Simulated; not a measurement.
Computed with an electronic-structure code, DFT PBE, scalar-relativistic, plane waves, PAW. Settings: cutoff 420 eV, Γ-centred meshes spaced at most about 0.3 Å⁻¹, and about 0.25 Å⁻¹ or finer for metals (2π included), Gaussian smearing. No spin polarisation.

Temperature and zero-point effects are left out.

Two relaxed structures of CdHg5Se6:

A. Space group P3m1 (No. 156), trigonal, a = 4.419 Å, c = 21.673 Å. Cd is surrounded by 4 Se at 2.69–2.70 Å; Hg on its first site has 4 Se at 2.71–2.72 Å; around Hg on its second site lie 4 Se at 2.71–2.72 Å; Hg on its third site has 4 Se at 2.71–2.72 Å; Se on its first site is surrounded by 4 Hg at 2.71–2.72 Å; 7 more sites not described.

B. Space group P-4m2 (No. 115), tetragonal, a = 4.422 Å, c = 18.724 Å. Around Cd lie 4 Se at 2.69 Å; around Hg on a site of symmetry 2mm lie 4 Se at 2.71 Å; Hg on a site of symmetry -4m2 is surrounded by 4 Se at 2.71 Å; Hg on a second site of symmetry 2mm has 4 Se at 2.71 Å; Se on its first site has 4 Hg at 2.71 Å; 2 more sites not described.

**Question.** Which form is favoured at zero pressure, and by what margin per atom?

**Answer.** They are level within the accuracy (4 meV/atom apart, with B the lower in these runs). A has Cd and Hg ordered on wurtzite sites, space group P3m1 (No. 156), 30.5 Å³/atom and no gap on its mesh; B has Cd and Hg ordered on zinc blende sites, space group P-4m2 (No. 115), 30.5 Å³/atom and no gap. Both come from invented guesses.

For metals, differences of a few meV/atom aren't resolved. These runs have no spin–orbit coupling, which can matter for Hg. Cells relaxed within their symmetry can be saddle points.
